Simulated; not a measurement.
## Quadrupolar parameters in Co3W under strain

The cell is an entry of the Crystallography Open Database (COD), relaxed with PBE at fixed cell and then changed (z compressed by 3 %, ions relaxed).

```cif
data_structure
_symmetry_space_group_name_H-M 'P 1'
_symmetry_Int_Tables_number 1
_cell_length_a 5.1200
_cell_length_b 5.1200
_cell_length_c 3.9964
_cell_angle_alpha 90.000
_cell_angle_beta 90.000
_cell_angle_gamma 120.000
_cell_volume 90.73
loop_
_atom_site_label
_atom_site_type_symbol
_atom_site_fract_x
_atom_site_fract_y
_atom_site_fract_z
_atom_site_occupancy
Co1 Co 0.83821 0.67642 0.25000 1
Co2 Co 0.16179 0.83821 0.75000 1
Co3 Co 0.32358 0.16179 0.25000 1
Co4 Co 0.16179 0.32358 0.75000 1
Co5 Co 0.83821 0.16179 0.25000 1
Co6 Co 0.67642 0.83821 0.75000 1
W7 W 0.33333 0.66667 0.25000 1
W8 W 0.66667 0.33333 0.75000 1
```

Atoms are numbered from 1 in the order listed; like atoms form one site, named after its first atom.

Computed with an electronic-structure code: DFT, PBE, plane waves and PAW, scalar-relativistic, collinear spin, 420 eV cutoff, Γ-centred 11×11×11 k-points, Fermi–Dirac smearing 0.05 eV. Start moments as typed (μB): 2 on each Co, none on the rest.

C_Q = eQV_zz/h, which is 24.18 MHz for Q = 1 b and V_zz = 10²¹ V/m²; η = (V_xx − V_yy)/V_zz. ν_Q = 3|C_Q|/[2I(2I − 1)].

59Co: I = 7/2, Q = 420.0 mb. Nuclear quadrupole moments: year-2017 set (Pyykkö).

```tsv
site	atoms (order as listed)	first shell	C_Q (MHz)	η	ν_Q (MHz)
Co	1, 2, 3, 4, 5, 6	8 Co at 2.46–2.63 Å, 4 W at 2.51–2.56 Å	-18.3	0.64	1.31
```

W has no stable isotope with a ground-state quadrupole moment in the table, so these sites are left out.

The run finds no gap above 0.1 eV (a metal, or nearly one), so the gradients can move by 10 % or more with the k-mesh. Without spin–orbit coupling the gradients at and beside W can be off by some per cent, at some sites by more. With these PAW files V_zz is typically within 2 to 3 % of all-electron values, but misses above 10 % occur on Co. At this changed cell the PBE pressure is 6 GPa. The run lost most of its start moments on Co; a state with other moments may lie lower. The magnetic order is the one that the run reached from its start moments, not necessarily the measured one (the real compound may not order at all).

The run behind this (8 atoms in its input) took 3.3 min (wall time) on one thread of Intel Xeon 6975P-C (Granite Rapids), with a peak memory of 1.4 GiB. Command: `dft run input.yaml --threads 1 --pin off --max-ram 3072MiB --backend cpu --events-out ev --progress --plain --runs-dir out`. The host was shared with other jobs. The program was a development build.
